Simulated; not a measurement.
Computed with DFT PBE, scalar-relativistic, plane waves, PAW, and for the lanthanide a 4f-in-core norm-conserving potential. All cells share a 690 eV cutoff and Γ-centred k meshes spaced at most about 0.3 Å⁻¹ (about 0.25 or finer for metals, 2π included). No spin polarisation.

All energies are static (0 K, no zero-point motion).

Two forms of Sr4TmSi were relaxed alike.

A.

```cif
data_structure
_symmetry_space_group_name_H-M 'I4/mmm'
_symmetry_Int_Tables_number 139
_cell_length_a 8.4465
_cell_length_b 8.4465
_cell_length_c 7.1756
_cell_angle_alpha 90.000
_cell_angle_beta 90.000
_cell_angle_gamma 90.000
_cell_volume 511.93
loop_
_atom_site_label
_atom_site_type_symbol
_atom_site_symmetry_multiplicity
_atom_site_Wyckoff_symbol
_atom_site_fract_x
_atom_site_fract_y
_atom_site_fract_z
_atom_site_occupancy
Sr1 Sr 8 f 0.25000 0.25000 0.25000 1
Tm1 Tm 2 b 0.00000 0.00000 0.50000 1
Si1 Si 2 a 0.00000 0.00000 0.00000 1
```

B.

```cif
data_structure
_symmetry_space_group_name_H-M 'P6/mmm'
_symmetry_Int_Tables_number 191
_cell_length_a 5.9446
_cell_length_b 5.9446
_cell_length_c 6.9521
_cell_angle_alpha 90.000
_cell_angle_beta 90.000
_cell_angle_gamma 120.000
_cell_volume 212.76
loop_
_atom_site_label
_atom_site_type_symbol
_atom_site_symmetry_multiplicity
_atom_site_Wyckoff_symbol
_atom_site_fract_x
_atom_site_fract_y
_atom_site_fract_z
_atom_site_occupancy
Sr1 Sr 4 h 0.33333 0.66667 0.24614 1
Tm1 Tm 1 b 0.00000 0.00000 0.50000 1
Si1 Si 1 a 0.00000 0.00000 0.00000 1
```

Problem. Which would you expect to be lower, and how large is the difference?

Solution. B is lower, by 11 meV/atom. A has space group I4/mmm (No. 139), 42.7 Å³/atom and no gap on its mesh; B has space group P6/mmm (No. 191), 35.5 Å³/atom and no gap. Counting Sr or Tm atoms around Si (for each partner element, those within 1.25 times its shortest distance or 1.15 times the sum of covalent radii, where it is the nearest in units of that sum or under 1.3), A has Si 10 and B has Si 14. The denser one is the lower, and pressure would at first widen the difference. Even the lower one lies +0.25 eV/atom against the reference forms of the elements (uncorrected), so neither is stable at this level. In A, Sr has 2 Si at 3.48 Å, 2 Tm at 3.48 Å, 2 Sr at 3.59 Å and 4 Sr at 4.22 Å; Tm has 8 Sr at 3.48 Å and 2 Si at 3.59 Å; Si is surrounded by 8 Sr at 3.48 Å and 2 Tm at 3.59 Å. In B, around Sr lie 5 Sr at 3.42–3.53 Å, 3 Si at 3.84 Å and 3 Tm at 3.86 Å; around Tm lie 2 Si at 3.48 Å and 12 Sr at 3.86 Å; Si is surrounded by 2 Tm at 3.48 Å and 12 Sr at 3.84 Å. Both come from invented guesses. The lowest form computed isn't among them: it has space group R-3m (No. 166), 41.9 Å³/atom and lies 79 meV/atom below the best shown.

The k mesh leaves some 4 meV/atom of noise in the energy of each metallic cell. Cells relaxed within their symmetry can be saddle points. Some types were kept out of the candidates beforehand, so the set may lack a known form.

The lanthanide is trivalent by construction, without f bands, f moments or other valences.
